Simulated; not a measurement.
The guess for ZnCdSe2 was proposed by analogy with related compounds (I-42d, No. 122). Its size is a guess.

```yaml
crystal:
  lattice:
    - [-2.93000, 2.93000, 5.86000]
    - [2.93000, -2.93000, 5.86000]
    - [2.93000, 2.93000, -5.86000]
  atoms:
    - { symbol: Zn, position: [0.00000, 0.00000, 0.00000] }
    - { symbol: Zn, position: [0.75000, 0.25000, 0.50000] }
    - { symbol: Cd, position: [0.25000, 0.75000, 0.50000] }
    - { symbol: Cd, position: [0.50000, 0.50000, 0.00000] }
    - { symbol: Se, position: [0.65000, 0.62500, 0.52500] }
    - { symbol: Se, position: [0.87500, 0.35000, 0.97500] }
    - { symbol: Se, position: [0.10000, 0.12500, 0.47500] }
    - { symbol: Se, position: [0.37500, 0.90000, 0.02500] }
```

Level of theory: DFT PBE, scalar-relativistic, plane waves, PAW. Cutoff 420 eV, Gaussian smearing, Γ-centred meshes. Cell and atoms relax first on a coarse mesh, the cell is then made exact in the group found at 0.06 to 0.08 Å, and last on a converged mesh; the steps can't lower the symmetry of their start. No spin polarisation.

A guess keeps its type if space group and coordination stay and the shape of the cell changes little (axis ratios within about 15 %, angles within 6°); the volume may change.

Q: Does this structure survive the relaxation?

A: It keeps its type. The symmetry stays I-42d (No. 122). The end has the chalcopyrite type. The volume per atom grows by 5.0 %, from 25.2 to 26.4 Å³. The shortest distance goes from 2.46 Å (Zn–Se) to 2.49 Å (Zn–Se). The ratio c/a of the conventional cell changes by a factor of 0.99. Counting neighbours within 15 % of an atom's shortest distance, the start has Cd 4, Se 4, Zn 4 and the end Cd 4, Se 4, Zn 4.

Energies over the elements count from the elements' standard structures at the same level, with no fitted energy shifts.

Q: At what energy does it end?

A: −0.668 eV/atom. It lies below the elements, which doesn't yet make it stable against other compounds or structures.

The last run used a 6×6×6 mesh for its 8-atom cell and Gaussian smearing of 0.02 eV. The reference form of Se is held partly by dispersion forces, which this level lacks. A later test with randomly moved atoms came back to the same energy, though modes that don't fit the test's cell weren't probed.

Run times: of two of the runs behind this (PBE cell relaxation; inputs of 8 atoms), the shorter took 39 s of wall time and the longer 2.2 min, on one thread of Arm Neoverse V2. Launch command: `dft run input.yaml --threads 1 --pin off --max-ram 2560MiB --backend cpu --events-out ev --progress --plain --runs-dir out`. The hosts were shared with other jobs. The program was a development build.
